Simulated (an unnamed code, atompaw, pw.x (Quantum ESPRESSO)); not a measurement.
# aluminium (fcc): variants of one PAW (atompaw) potential in the solid

| Property | Result |
| --- | --- |
| Element | aluminium |
| Generator | atompaw 4.2.0.5 |
| Type | PAW |
| Functional | PBE |
| Relativity | scalar-relativistic |
| Frozen core | [Ne] |
| Valence charge | 3 |
| Reference configuration | 3s2 3p1 |
| Partial waves | 3s (bound): rc 2.20 bohr; 3s channel at 0.2 Ry: rc 2.20 bohr; 3p (bound): rc 2.15 bohr; 3p channel at 1.75 Ry: rc 2.15 bohr; 3d channel at 0.25 Ry: rc 2.20 bohr; 3d channel at 1.7 Ry: rc 2.20 bohr |
| Local potential | bessel scheme, radius 1.90 bohr |
| Core correction | smooth core density matched at 2.00 bohr |
| Augmentation charge | sinc compensation charge, radius 1.80 bohr; PAW radius 2.20 bohr; waves and projectors: custom polynom gramschmidtortho |

Crystal test: fcc Al in pw.x 7.5, no spin, 14³ k-points, Fermi–Dirac smearing 0.01 Ry, cutoffs set for each file from its atomic test. The reference is all-electron LAPW (unnamed code) with the same functional, mesh and smearing; V0 and B0 come from Birch–Murnaghan fits to the pressures at five volumes. Errors are pseudo minus all-electron; Δ is the rms difference of the E(V) curves that follow from these fits, minima aligned, over ±6 % about the mean V0. Mesh and smearing are coarse, so the numbers serve the comparison and aren't converged zero-temperature values; the lattice is a test structure that the element need not adopt.

All-electron: a0 = 4.040 Å (V0 = 16.49 Å³/atom), B0 = 76.6 GPa.

1 further variants are left out: they gave no file fit for a test, a broken result, the same result as the base, or pressures whose basis-set error rivals the error shown.

| change | cutoffs (Ry) | pw.x | a0 (Å) | a0 error (%) | B0 error (%) | Δ (meV/atom) | mean pressure error (GPa) |
| --- | --- | --- | --- | --- | --- | --- | --- |
| base | 40/400 | converged | 4.042 | +0.05 | +0.4 | 0.4 | +0.11 |
| all radii scaled by about 0.76 (s 1.68, p 1.64, d 1.68 bohr); local potential bessel scheme, radius 1.46 bohr; augmentation sinc compensation charge, radius 1.38 bohr; PAW radius 1.68 bohr; waves and projectors: custom polynom gramschmidtortho; core correction smooth core density matched at 1.54 bohr | 40/400 | converged | 4.038 | -0.05 | +0.9 | 0.4 | -0.12 |
| all radii scaled by about 0.87 (s 1.92, p 1.88, d 1.92 bohr); local potential bessel scheme, radius 1.66 bohr; augmentation sinc compensation charge, radius 1.58 bohr; PAW radius 1.92 bohr; waves and projectors: custom polynom gramschmidtortho; core correction smooth core density matched at 1.74 bohr | 40/400 | failed after 1 of 5 volumes: no self-consistency to 1e-9 Ry within 70 iterations | – | – | – | – | – |
| all radii scaled by about 1.13 (s 2.48, p 2.42, d 2.48 bohr); local potential bessel scheme, radius 2.14 bohr; augmentation sinc compensation charge, radius 2.04 bohr; PAW radius 2.48 bohr; waves and projectors: custom polynom gramschmidtortho; core correction smooth core density matched at 2.26 bohr | 40/400 | converged | 4.043 | +0.07 | +0.2 | 0.6 | +0.17 |
| all radii scaled by about 1.28 (s 2.82, p 2.74, d 2.82 bohr); local potential bessel scheme, radius 2.42 bohr; augmentation sinc compensation charge, radius 2.30 bohr; PAW radius 2.82 bohr; waves and projectors: custom polynom gramschmidtortho; core correction smooth core density matched at 2.56 bohr | 40/400 | converged | 4.046 | +0.13 | +0.1 | 1.1 | +0.31 |

Timing: 5 of the runs behind this (atompaw) needed 2.4 to 2.7 s of wall time each (median 2.5 s), on one thread of AMD EPYC 7R43. Launch command: `atompaw < Al.input > Al.log`. The hosts were shared with other jobs.
